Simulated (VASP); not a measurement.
# From VASP inputs to the unnamed code: GaP (distorted CsCl)

INCAR

```
EDIFF = 1E-7
LELF = .TRUE.
LCHARG = .TRUE.
NSW = 0
ISIF = 2
LWAVE = .FALSE.
ENCUT = 520
SIGMA = 0.02
LREAL = .FALSE.
GGA = PE
LASPH = .TRUE.
IBRION = -1
PREC = Accurate
NELM = 120
ISMEAR = -1
NBANDS = 16
```

KPOINTS

```
KPOINTS created by Atomic Simulation Environment
0
Gamma
6 6 6
0 0 0
```

POSCAR

```
Ga P
 1.0000000000000000
     3.1897000000000002    0.0512000000000000   -0.0008000000000000
     0.0512000000000000    3.1185000000000000   -0.0512000000000000
    -0.0008000000000000   -0.0512000000000000    3.2568000000000001
 Ga  P
   1   1
Cartesian
  3.1521272800000002  0.0934049200000000  0.0519043200000000
  1.7218456500000001  1.6023309100000001  1.7218388800000002
```

VASP ran with the recommended PBE PAW datasets (18 valence electrons in the cell).

Task: Translate these files to an unnamed-code input.

Result: 

```yaml
crystal:
  lattice:
    - [3.1897, 0.0512, -0.0008]
    - [0.0512, 3.1185, -0.0512]
    - [-0.0008, -0.0512, 3.2568]
  atoms:
    - { symbol: Ga, position: [0.988, 0.014, 0.0164] }
    - { symbol: P, position: [0.5317, 0.5139, 0.5369] }
kpoints:
  mp_grid: { grid: [6, 6, 6] }
hamiltonian:
  xc: pbe
scf:
  occupations: { method: fermi_dirac, width: 0.02 }
  n_extra_bands: 4
output:
  forces: true
  stress: true
  eigenvalues: true
```

Other inputs would serve too.

|  | VASP | unnamed code |
| --- | --- | --- |
| gap between bands v and c on the k mesh | -3.56 eV (bands overlap: a metal) | -3.56 eV (bands overlap: a metal) |
| least direct gap on the k mesh | 0.04 eV | 0.04 eV |
| pressure | 3.0 GPa | 3.0 GPa |
| largest force | 0.17 eV/Å | 0.17 eV/Å |

The two codes use different PAW datasets and cutoffs. VASP's cell holds 18 valence electrons and the unnamed code's 18. The unnamed code's stress includes a Pulay correction; VASP's doesn't.

Timing: the PBE single point behind this (2 atoms in its input) needed 12 s on one MPI rank of Intel Xeon 6975P-C. The command was `mpirun -np 1 vasp_std`. The host was shared with other jobs.
